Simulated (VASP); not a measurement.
# Zr: relaxation of the cell

Zr, Im-3m (no. 229), 1 atom in the cell. PBEsol; PAW potentials Zr_sv_GW (PBE set).

What the run is for: choice of potentials; Relaxation passes: 2.

## Input

INCAR.step1:
```
GGA = PS ; ISMEAR = 1
SIGMA = 0.1 ; LWAVE = F
LCHARG = F ; NSW = 60
PREC = Accurate ; LASPH = T
LREAL = F ; ALGO = Normal
EDIFF = 1E-7 ; NELM = 120
GGA_COMPAT = F ; IBRION = 2
ISIF = 3 ; EDIFFG = -0.005
NELMIN = 4 ; ENCUT = 520
```

INCAR.step3, as INCAR.step1 but for:
```
- NSW = 60
- IBRION = 2
- ISIF = 3
- EDIFFG = -0.005
- NELMIN = 4
+ ISIF = 2
```

KPOINTS:
```
k-points
0
Gamma
  13 13 13
```

POSCAR.step1:
```
Zr
1.0
   -1.8100000000      1.8100000000      1.8100000000
    1.8100000000     -1.8100000000      1.8100000000
    1.8100000000      1.8100000000     -1.8100000000
Zr
1
Direct
    0.0000000000      0.0000000000      0.0000000000
```

Commands (each step's output is kept before the next begins):
```
cat potpaw_PBE.64/Zr_sv_GW/POTCAR > POTCAR
cp INCAR.step1 INCAR
cp POSCAR.step1 POSCAR
mpirun -np 1 vasp_std > vasp.out
cp CONTCAR POSCAR
mpirun -np 1 vasp_std > vasp.out
cp CONTCAR POSCAR
cp INCAR.step3 INCAR
mpirun -np 1 vasp_std > vasp.out
```

## Result

- Volume (A^3): 21.653
- Pressure left (GPa): 0.01
- Ionic steps: 9
- SCF steps in all: 86

Ionic steps (each pass sets up its plane waves anew for its first cell):

| Pass | Step | Energy (eV) | Volume (A^3/atom) | Pressure (GPa) | SCF steps |
|---|---|---|---|---|---|
| 1 | 1 | -10.74414 | 23.7190 | -7.54 | 12 |
| 1 | 2 | -10.75658 | 20.0880 | 8.47 | 10 |
| 1 | 3 | -10.79646 | 21.6853 | -0.05 | 10 |
| 1 | 4 | -10.79645 | 21.6459 | 0.13 | 6 |
| 1 | 5 | -10.79645 | 21.6974 | -0.11 | 6 |
| 1 | 6 | -10.79646 | 21.6737 | 0.00 | 6 |
| 2 | 7 | -10.78815 | 21.6737 | -0.08 | 12 |
| 2 | 8 | -10.78815 | 21.6394 | 0.07 | 6 |
| 2 | 9 | -10.78815 | 21.6529 | 0.00 | 6 |

The volume after each pass is 21.6737, 21.6529 A^3/atom.

VASP 6.6.1 took 125 s on 1 core (AMD EPYC 7R43 (Zen 3)), a shared host.
